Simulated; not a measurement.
Fixed-spin-moment curve of CrPb7O8

The cell (16 atoms) is CrPb7O8 as a cell of a measured crystal with one cation replaced (not relaxed). One Pb of COD entry 1526264 is replaced by Cr, with no charge compensation. All atoms are displaced slightly at random. Forces or pressure are large, so the cell is far from its computed equilibrium.

```xyz
16
Lattice="7.9496 0.0000 0.0000 0.0000 7.9496 0.0000 0.0000 0.0000 5.0227" Properties=species:S:1:pos:R:3 pbc="T T T"
Pb    7.9300    1.9817    1.2700
Pb    7.9406    5.9938    1.2296
Pb    4.0668    1.9243    1.2662
Pb    3.8700    5.9941    1.1925
Cr    1.9481    7.9317    3.8336
Pb    1.9785    3.9675    3.8290
Pb    5.9206    0.0166    3.8416
Pb    5.9633    3.9974    3.8301
O     0.0102    0.0315    5.0224
O     7.9235    4.0250    0.0149
O     3.9647    0.0088    0.0356
O     3.8747    3.9731    0.0289
O     1.9137    2.0156    4.9461
O     1.9726    5.8967    5.0117
O     5.9493    1.9708    0.0197
O     6.0153    6.0171    0.0532
```

Atoms are numbered from 1 in the order listed.

The calculation used DFT, PBE+U, PAW, plane waves, scalar-relativistic (development build ahead of 0.2.0).

- Hubbard term (Dudarev form): U − J = 3.7 eV on Cr d, on Löwdin-orthonormalised all-electron atomic orbitals
- Plane-wave cutoff: 420 eV
- k-point mesh: 2×2×2 (Γ-centred)
- Occupations: Fermi–Dirac smearing, 0.01 eV
- Valence electrons: 160

The total moment includes the space between the atomic spheres.

A static U favours moments and orbital order; the result depends on U and need not be the measured state.

The mesh is coarse, so energy differences (and at times their sign) aren't converged.

Each run fixes N↑ − N↓ and starts with that moment spread in parallel over the Cr atoms; no search for lower states follows. Energies are free energies per cell above the lowest run, the runs with a free moment included. Each row is one local solution, which need not be the lowest state at that M. The run at M = 0 starts without moments and gives the spin-unpolarised solution. The cell holds one magnetic atom, so only parallel order fits; orders in a larger cell may lie lower. The program warns that the SCF threshold is loose for stress, so pressures can be off by 0.1 GPa or more.

The run at M = 4.00 μB took 18 s on 4 threads of Arm Neoverse V1, with other jobs on the host, peak memory 1.3 GiB.

```
fixed M (μB/cell)  F − F(lowest) (meV/cell)  moments of Cr5 (μB)  absolute moment (μB)  pressure (GPa)
             0.00                      3025                 0.00                  0.00            -0.3
             2.00                      1893                 3.32                  5.66             0.4
             4.00                         0                 3.41                  4.53             0.4
             6.00                      1428                 3.73                  6.07             0.7
```

The lowest fixed-moment run is the one at M = 4.00 μB (0 meV). With the constraint released: “usual moment, free total moment [Cr5 3.00 μB]” ends at 4.00 μB, 0 meV; “usual moment scaled by 0.1, free total moment [Cr5 0.30 μB]” ends at 4.00 μB, 0 meV. At M = 2.00 μB the absolute moment far exceeds M, as opposite spins partly cancel within or between atoms, so the M = 0 row needn't join the others.
